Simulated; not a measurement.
WGe2As4 (MoSi2N4-type monolayer), relaxed with r2SCAN. The sheet's in-plane cell has a = 3.664 Å, b = 3.664 Å (γ = 120.0°), and its outermost atoms lie 10.03 Å apart along the normal. W is surrounded by 6 As at 2.57 Å; As is surrounded by 1 Ge at 2.41 Å and 3 W at 2.57 Å; Ge is surrounded by 4 As at 2.41 Å; As is surrounded by 3 Ge at 2.41 Å.

```
W As Ge
1.0
     3.66397    0.00000    0.00000
    -1.83198    3.17309    0.00000
     0.00000    0.00000   43.63563
W As Ge
1 4 2
Direct
  0.00000 0.00000 0.29792
  0.33333 0.66667 0.33122
  0.33333 0.66667 0.26462
  0.66667 0.33333 0.41285
  0.66667 0.33333 0.18300
  0.33333 0.66667 0.38656
  0.33333 0.66667 0.20928
```
Two periodic directions, a and b.

4 runs of the program on this cell differ in the functional (and in the settings that go with it). Levels are in eV from each run's valence top; v1 is the last filled band, c1 the first empty one.

Run A, mean stress 0.0 N/m (compression positive):
```tsv
point	v5	v3	v1	c1	c2	c3
Γ	-0.59	-0.55	-0.07	2.23	2.24	2.97
M	-2.61	-1.44	-0.95	1.18	1.52	1.60
K	-3.22	-2.00	0.00	0.51	0.97	2.11
```

Run B, mean stress -1.1 N/m (compression positive):
```tsv
point	v5	v3	v1	c1	c2	c3
Γ	-0.74	-0.70	-0.22	3.10	3.11	4.03
M	-2.93	-1.66	-1.16	2.04	2.42	2.60
K	-3.53	-2.28	0.00	1.24	1.91	3.15
```

Run C, mean stress -0.9 N/m (compression positive):
```tsv
point	v5	v3	v1	c1	c2	c3
Γ	-0.69	-0.65	-0.16	2.50	2.51	3.40
M	-2.84	-1.59	-1.10	1.44	1.81	1.96
K	-3.45	-2.19	0.00	0.68	1.30	2.51
```

Run D, mean stress +3.1 N/m (compression positive):
```tsv
point	v5	v3	v1	c1	c2	c3
Γ	-0.48	-0.44	-0.05	1.87	1.87	2.87
M	-2.43	-1.30	-0.91	1.01	1.33	1.45
K	-3.02	-1.84	0.00	0.45	0.83	1.92
```

Question: Match the runs to PBE, r2SCAN, HSE06, PBE0.

Answer: A is r2SCAN, B is PBE0, C is HSE06, D is PBE. In order of the gap: PBE 0.45, r2SCAN 0.51, HSE06 0.68, PBE0 1.24 eV. The stress vanishes for r2SCAN, which relaxed the cell.

(Calculated; spin-unpolarised; the phase may be known or hypothetical.)

Spin-orbit coupling is left out, which matters wherever the heavy atoms make up the band edges.

The program warns that its thresholds are loose for a hybrid's stress.

The meshes of the hybrids are coarse, so their gaps aren't converged to the digits shown.

Wall-clock times with 7 atoms in the input: PBE band structure, 17 s; r2SCAN single point, 24 s; r2SCAN relaxation, 83 s; PBE relaxation, 91 s; HSE06 single point, 12 min; PBE0 single point, 12 min. They ran on 4 threads of Intel Xeon Platinum 8488C (Sapphire Rapids). Launch command: `dft run input.yaml --threads 4 --pin off --max-ram 5529MiB --backend cpu --events-out ev --progress --plain --runs-dir out`. The times give a sense of scale, and aren't a controlled comparison. The hosts were shared, so the times are rough. The program was a development build.
